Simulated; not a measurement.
## How far is this BeCd₂ from the hull?

Method: DFT PBE, scalar-relativistic, plane waves, PAW. Settings: cutoff 420 eV, Γ-centred meshes spaced at most about 0.3 Å⁻¹, and about 0.25 Å⁻¹ or finer for metals (2π included), Gaussian smearing. No spin polarisation.

Formation energies are uncorrected and refer to the elements' standard structures at the same level.

These are static total energies at zero pressure.

The only competitors are the elements: no database compound of this system was among the rivals.

The candidate was reached from: random sheet. Only a and b repeat, and vacuum parts the sheet from its images along c.

```xyz
3
Lattice="4.7636 0.0000 0.0000 0.0000 4.7636 0.0000 0.0000 0.0000 23.8000" Properties=species:S:1:pos:R:3 pbc="T T F"
Be    0.0000    0.0000    7.0000
Cd    0.0000    2.3818    7.0000
Cd    2.3818    0.0000    7.0000
```

Problem. Where does it stand against these competitors?

Solution. Not stable. Its formation energy is 0.775 eV/atom. The lowest competing mixture at this composition is this:

| phase | space group | source | share of atoms | ΔE_f (eV/atom) |
| --- | --- | --- | --- | --- |
| Be | - | element | 0.3333 | 0.000 |
| Cd | - | element | 0.6667 | -0.0026 |

The lowest database cell of Cd (-0.0026) lies slightly below the reference, hence the non-zero entry.

The mixture lies at -0.002 eV/atom, and the candidate lies 0.78 eV/atom above it. The rivals are bulk phases, so the margin includes the cost of making a free sheet.
